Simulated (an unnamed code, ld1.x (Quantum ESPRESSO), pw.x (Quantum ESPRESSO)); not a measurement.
scandium (Sc): does the PAW potential hold in the solid?

```
Element                 : scandium
Generator               : ld1.x (Quantum ESPRESSO) 7.5
Type                    : PAW
Functional              : LDA (PW92)
Relativity              : scalar-relativistic
Frozen core             : [Ar]
Valence charge          : 3
Reference configuration : 3d1 4s1.5 4p0 (charge +0.5)
Partial waves           : 4s (bound): rcut 2.40, rcutus 3.10 bohr; 4s channel at 0.05 Ry: rcut 2.40, rcutus 3.10 bohr; 4p (bound, empty): rcut 2.85, rcutus 3.65 bohr; 4p channel at 4 Ry: rcut 2.85, rcutus 3.65 bohr; 3d (bound): rcut 1.80, rcutus 2.15 bohr; 3d channel at 0.6 Ry: rcut 1.80, rcutus 2.15 bohr
Local potential         : all-electron potential smoothed inside 3.10 bohr (lloc = -1)
Core correction         : a·sin(br)/r model core, default radius (core density twice the valence density)
Augmentation charge     : GAUSS, radius 1.60 bohr
```

Atomic tests: cutoffs needed: 18 Ry and 21 Ry (the cutoffs (Ry, on a coarse ladder) from which the occupation-weighted sum of valence levels, in a spherical-Bessel basis at the reference potential, stays within 10 and 1 mRy of its value at 400 Ry); ghost test: no extra level below or beside the all-electron valence levels (s, p, d, f tested) (spherical-Bessel basis up to 400 Ry, 20 bohr box); configuration tests: test run stopped at test 5 of 9 (negative rho).

Crystal test: fcc Sc in pw.x 7.5, no spin, 13³ k-points, Fermi–Dirac smearing 0.01 Ry, cutoffs 40/320 Ry. The reference is all-electron LAPW (unnamed code) with the same functional, mesh and smearing; V0 and B0 come from Birch–Murnaghan fits to the pressures at five volumes. Errors are pseudo minus all-electron; Δ is the rms difference of the E(V) curves that follow from these fits, minima aligned, over ±6 % about the mean V0. Mesh and smearing are coarse, so the numbers serve the comparison and aren't converged zero-temperature values; the lattice is a test structure that the element need not adopt.

```tsv
V (Å³/atom)	P all-electron (GPa)	P pseudo (GPa)
21.427	3.16	4.92
21.991	1.50	2.96
22.555	0.00	1.21
23.119	-1.35	-0.37
23.683	-2.57	-1.78
```

All-electron: a0 = 4.485 Å (V0 = 22.56 Å³/atom), B0 = 56.8 GPa.

Pseudopotential: mean pressure error (GPa): +1.24; a0 (Å): 4.513; a0 error (%): +0.63; B0 error (%): +9.9; Δ (meV/atom): 5.7. The largest radius (3.65 bohr) exceeds half the bond length (3.00 bohr), so the spheres overlap, which is one possible source of error among others. This is a poor potential for the solid. Atomic configuration tests: test run stopped at test 5 of 9 (negative rho).

Problem. At the middle volume, how do free energy and pressure move when the wave cutoff is lowered (ecutrho held at 320 Ry)?

Solution.

| cutoff (Ry) | shift of F (meV/atom) | shift of P (GPa) |
| --- | --- | --- |
| 18 | +48.8 | -0.01 |
| 24 | +38.6 | +0.38 |
| 32 | +7.4 | -0.29 |

The run at the middle volume (84 k-points, 9 iterations) took about 9.8 s on one core of a shared host (Intel(R) Xeon(R) Platinum 8175M CPU @ 2.50GHz, 48 threads, 185 GiB, load 33).
